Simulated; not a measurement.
The calculation used an electronic-structure code, DFT PBE, scalar-relativistic, plane waves, PAW. Settings: cutoff 420 eV, Γ-centred meshes spaced at most about 0.3 Å⁻¹ (2π included), Gaussian smearing. No spin polarisation.

These are static total energies at zero pressure.

Compare these two cells of CdF₂, each relaxed at this level.

1.

```
Cd F
1.0
     3.55337    0.00000    0.00000
    -1.77668    3.07730    0.00000
     0.00000    0.00000    4.97125
Cd F
1 2
Direct
  0.00000 0.00000 0.00000
  0.33333 0.66667 0.20012
  0.66667 0.33333 0.79988
```

2.

```
Cd F
1.0
     0.00000    2.74054    2.74054
     2.74054    0.00000    2.74054
     2.74054    2.74054    0.00000
Cd F
1 2
Direct
  0.50000 0.50000 0.50000
  0.25000 0.25000 0.25000
  0.75000 0.75000 0.75000
```

Question: Which form is favoured at zero pressure, and by what margin per atom?

Answer: Cell 2 is lower, by 68 meV/atom. Cell 1 has the cadmium iodide type, space group P-3m1 (No. 164), 18.1 Å³/atom and a gap of 3.43 eV on its mesh; cell 2 has the fluorite type, space group Fm-3m (No. 225), 13.7 Å³/atom and a gap of 2.92 eV. Counting F atoms around Cd (those within 1.25 times the shortest such distance or 1.15 times the sum of covalent radii, 1.27 where that leaves under three; the shortest distance is added where it exceeds 1.18 times the sum of covalent radii), cell 1 has Cd 6 and cell 2 has Cd 8 from 2.4 Å. Origin: cell 1, invented; cell 2, reached from a cell as deposited in COD, among other starts. Checks on cell 2: no imaginary mode on a 2×2×2 q mesh.

Weakly bound directions are ill-defined at this level, which has no dispersion term (P-3m1), and this can change margins and order among such cells. Kohn–Sham gaps at this level usually fall short of measured ones. Cells relaxed within their symmetry can be saddle points.
